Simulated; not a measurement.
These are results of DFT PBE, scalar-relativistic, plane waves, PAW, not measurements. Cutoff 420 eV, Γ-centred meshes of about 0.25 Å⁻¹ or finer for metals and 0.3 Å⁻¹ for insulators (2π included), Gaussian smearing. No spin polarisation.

These are static total energies at zero pressure.

Two relaxed structures of ScAgSbCl:

A.

```yaml
crystal:
  lattice:
    - [3.35607, 0.00000, 0.00000]
    - [0.00000, 5.00376, 0.00000]
    - [0.00000, 0.00000, 5.41340]
  atoms:
    - { symbol: Sc, position: [0.00000, 0.00000, 0.50000] }
    - { symbol: Ag, position: [0.00000, 0.50000, 0.00000] }
    - { symbol: Sb, position: [0.50000, 0.00000, 0.00000] }
    - { symbol: Cl, position: [0.00000, 0.50000, 0.50000] }
```

B.

```yaml
crystal:
  lattice:
    - [4.77183, 0.00000, 0.00000]
    - [0.00000, 4.77183, 0.00000]
    - [0.00000, 0.00000, 7.70155]
  atoms:
    - { symbol: Sc, position: [0.00000, 0.00000, 0.00000] }
    - { symbol: Sc, position: [0.50000, 0.50000, 0.00000] }
    - { symbol: Ag, position: [0.00000, 0.00000, 0.50000] }
    - { symbol: Ag, position: [0.50000, 0.50000, 0.50000] }
    - { symbol: Sb, position: [0.00000, 0.50000, 0.28969] }
    - { symbol: Sb, position: [0.50000, 0.00000, 0.71031] }
    - { symbol: Cl, position: [0.50000, 0.00000, 0.13801] }
    - { symbol: Cl, position: [0.00000, 0.50000, 0.86199] }
```

**Question.** Which is lower in energy, and by how much?

**Answer.** B is lower, by 30 meV/atom. A has space group Pmmm (No. 47), 22.7 Å³/atom and no gap on its mesh; B has space group P4/nmm (No. 129), 21.9 Å³/atom and no gap. Counting Ag, Sb or Sc atoms around Cl (for each partner element, those within 1.25 times its shortest distance or 1.15 times the sum of covalent radii, where it is the nearest in units of that sum or under 1.3; a plus sign parts groups by distance over the sum of covalent radii), A has Cl 2+2 and B has Cl 4. The denser one is the lower, and pressure would at first widen the difference. In A, Sc is surrounded by 2 Cl at 2.50 Å and 4 Sb at 3.18 Å; Ag has 2 Cl at 2.71 Å and 4 Sb at 3.01 Å; Sb has 4 Ag at 3.01 Å, 4 Sc at 3.18 Å and 2 Sb at 3.36 Å; Cl is surrounded by 2 Sc at 2.50 Å and 2 Ag at 2.71 Å. In B, around Sc lie 4 Cl at 2.61 Å and 4 Sb at 3.27 Å; Ag is surrounded by 4 Sb at 2.88 Å; Sb is surrounded by 4 Ag at 2.88 Å, 4 Sc at 3.27 Å, 1 Cl at 3.29 Å and 4 Cl at 3.57 Å; around Cl lie 4 Sc at 2.61 Å, 1 Sb at 3.29 Å and 4 Sb at 3.57 Å. Both come from trial cells of a structure search, whose lowest cell (R-3m, 26.4 Å³/atom) lies 160 meV/atom below the lower of the two.

Spin–orbit coupling, which can matter for Sb, is left out. The zero gap of Pmmm, P4/nmm may come from the functional, which often closes small gaps, or the cell may be a true semimetal. Trial moments fell under 0.15 μB along the way in Pmmm and P4/nmm; another start might hold them. Cells relaxed within their symmetry can be saddle points. Some candidate types were left out of the draw beforehand, so a known form may be missing.

Wall-clock times with 4 to 8 atoms in the input, where recorded: PBE single point (4 runs), 22 to 34 s each; PBE cell relaxation (3 runs), 50 s to 4.1 min each. They ran on one thread of Intel Xeon at 2.7 GHz. Launch command: `dft run input.yaml --threads 1 --pin off --max-ram 2560MiB --backend cpu --events-out ev --progress --plain --runs-dir out`. This isn't a like-for-like benchmark. The hosts were shared, so the times are rough. The program was a development build.
